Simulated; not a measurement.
input.yaml

```yaml
crystal:
  lattice:
    - [-1.9244030143, 1.9244030143, 1.9244030143]
    - [1.9244030143, -1.9244030143, 1.9244030143]
    - [1.9244030143, 1.9244030143, -1.9244030143]
  atoms:
    - { symbol: Cd, position: [0.0, 0.0, 0.0] }
hamiltonian:
  xc: blyp
  pseudopotentials:
    kind: paw
    paw:
      Cd: "pseudopotentials/Cd.paw"
basis:
  ecutwfc: 420
  fft_grid_basis: typed
kpoints:
  mp_grid: { grid: [19, 19, 19], shift: [0, 0, 0] }
magnetization:
  spin_polarized: false
scf:
  occupations: { method: fermi_dirac, width: 0.1 }
```

Terminal output

```
Engine: dft, aarch64-unknown-linux-gnu
Pseudopotentials: kind: paw
Pseudopotential: Cd, paw, valence charge 20, recommended cutoff 420 eV (normal) 
Functional definition: BLYP
  parameter beta = 0.0042
  parameter a = 0.04918
  parameter b = 0.132
  parameter c = 0.2533
  parameter d = 0.349
  exchange = b88_x(beta = beta)
  correlation = lyp_c(a = a, b = b, c = c, d = d)
Crystal: 1 atoms, lattice volume = 28.507 Å³
Basis set: ecut = 420 eV, 555 PW (Γ), exchange–correlation on 48×48×48 points (8 copies of the dense FFT grid, shifted against one another)
Bands: 14, of which v1, the nominal top of the filled ones, is band 10 counted from 1 (9 counted from 0)
Symmetry: 48 space group operations
Space group: Im-3m (ITA 229), of the structure as read, at distance tolerance 3.1e-5 Å
k-points: 220 of 6859
Non-local potential: Cd, projectors of the file, l = 0: 3, l = 1: 2, l = 2: 2, l = 3: 1
PAW form: soft (Blöchl's): semilocal exchange-correlation on the pseudo side does not see the compensation charge
PAW frozen core: Cd, regenerated for the run's functional, and the local potential with it (the file was generated under x = pbe(κ = 0.804, μ = 0.2195149727645171), c = pbe(β = 0.06672455060314922))
PAW one-centre angular grid: Cd, 590 points (default); XC on 64 Gauss nodes
Initial density: superposition of atomic densities (neutral atoms: chi_scale 0, normalization atom), corrected by the library's trained network
Initial wavefunctions: pseudopotential atomic-orbital guess
Functional: x = b88, c = lyp
SCF iter   1: F=—  HF=-8270.033711 eV  |F-HF|=—  |Δ(HF+E_count)|=         —  Δρ=5.91e-3  dr2=6.90e-3  ethr=1.77e-3  ⟨swp⟩=5.5  Hψ=15751  notcnv=0
SCF iter   2: F=—  HF=-8270.034709 eV  |F-HF|=—  |Δ(HF+E_count)|=   9.98e-4  Δρ=3.71e-3  dr2=3.56e-3  ethr=3.45e-5  ⟨swp⟩=1.0  Hψ=4844  notcnv=0
SCF iter   3: F=—  HF=-8270.035798 eV  |F-HF|=—  |Δ(HF+E_count)|=   1.09e-3  Δρ=1.10e-3  dr2=2.81e-4  ethr=1.78e-5  ⟨swp⟩=1.9  Hψ=3300  notcnv=0
SCF iter   4: F=—  HF=-8270.035941 eV  |F-HF|=—  |Δ(HF+E_count)|=   1.43e-4  Δρ=2.92e-4  dr2=8.13e-6  ethr=1.41e-6  ⟨swp⟩=2.8  Hψ=4972  notcnv=0
SCF iter   5: F=—  HF=-8270.035958 eV  |F-HF|=—  |Δ(HF+E_count)|=   1.76e-5  Δρ=5.06e-5  dr2=5.29e-7  ethr=4.06e-8  ⟨swp⟩=2.0  Hψ=4471  notcnv=0
SCF iter   6: F=-8270.035960 eV  HF=-8270.035959 eV  |F-HF|=7.89e-8  |Δ(HF+E_count)|=   1.13e-6  Δρ=1.32e-5  dr2=3.71e-8  ethr=5.00e-10  ⟨swp⟩=2.7  Hψ=6344  notcnv=0
SCF 1 converged in 6 iterations: F = -8270.035960 eV  dr2 = 3.71e-8
SCF converged after 6 iterations
Free energy (F): -8270.035960 eV
Harris-Foulkes:  -8270.035959 eV  (|F-HF|=7.89e-8)
Internal energy: -8270.024044 eV  (E = F + TS)
E sigma→0 (E₀):  -8270.030002 eV
Entropy (-TS):   -0.011915 eV (-11.915 meV/atom)
Fermi energy:    10.407774 eV
--- Per-component energies (eV) ---
  E_band       = -467.956141
  E_kinetic    = 505.231672
  E_local      = -3364.876588  (includes V_loc(G=0)·N_el)
  E_nonlocal   = 29.057297
  E_hartree    = 1558.240263
  E_xc         = -174.621509
  E_vxc        = -218.183219  (∫ρ·V_xc dr)
  E_paw        = -4100.022545  (= ΣΔE_a)
  E_vpaw       = -535.666621  (= ΣTr[D̂ρ^β])
  E_aug_tail   = 0.000013  (compensation charges beyond the density's cutoff)
  E_ewald      = -2723.113147
  E_core_change = 0.080499  (= ΣΔE_core)
  E_smearing   = -0.011915  (= −TS)
  E_closure    = -0.000000  (closes the sum)
  Σ components = -8270.035960   (vs F -8270.035960, Δ=0.00e0)
```

Run time: the run behind this needed 1.4 s of wall time on 2 threads (processor not recorded). The program was a development build.
